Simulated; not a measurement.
Computed with DFT PBE, scalar-relativistic, plane waves, PAW. All cells share a 420 eV cutoff and Γ-centred k meshes spaced at most about 0.3 Å⁻¹ (about 0.25 or finer for metals, 2π included). Spin is collinear.

Temperature and zero-point effects are left out.

Question: Order these relaxed structures of Na4RuO by energy, lowest first, with the energy over the lowest of them.
A.
(opposed, unequal moments (Ru +1.2, O -0.3 μB))
```
CELL_PARAMETERS angstrom
2.91334 0.00000 0.00000
0.00000 2.91334 0.00000
0.00000 0.00000 14.43883
ATOMIC_POSITIONS crystal
Na 0.50000 0.50000 0.15659
Na 0.00000 0.00000 0.58229
Na 0.00000 0.00000 0.41771
Na 0.50000 0.50000 0.84341
Ru 0.00000 0.00000 0.00000
O 0.50000 0.50000 0.50000
```

B.
(parallel moments up to 1.7 μB)
```
CELL_PARAMETERS angstrom
4.00382 0.00000 0.00000
0.00000 4.00382 0.00000
0.00000 0.00000 7.38734
ATOMIC_POSITIONS crystal
Na 0.50000 0.00000 0.69161
Na 0.00000 0.50000 0.30839
Na 0.50000 0.00000 0.30839
Na 0.00000 0.50000 0.69161
Ru 0.00000 0.00000 0.00000
O 0.50000 0.50000 0.50000
```

Answer: A (0 meV/atom), B (185 meV/atom). Forms: A P4/mmm; B P4/mmm. Counting Na or Ru atoms around O (for each partner element, those within 1.25 times its shortest distance or 1.15 times the sum of covalent radii, where it is the nearest in units of that sum or under 1.3): A has O 8; B has O 8. Both come from invented guesses.

Another magnetic order may lie lower. Cells relaxed within their symmetry can be saddle points. Some structure types and database cells were kept out of the candidates from the start, so a known form may be missing.
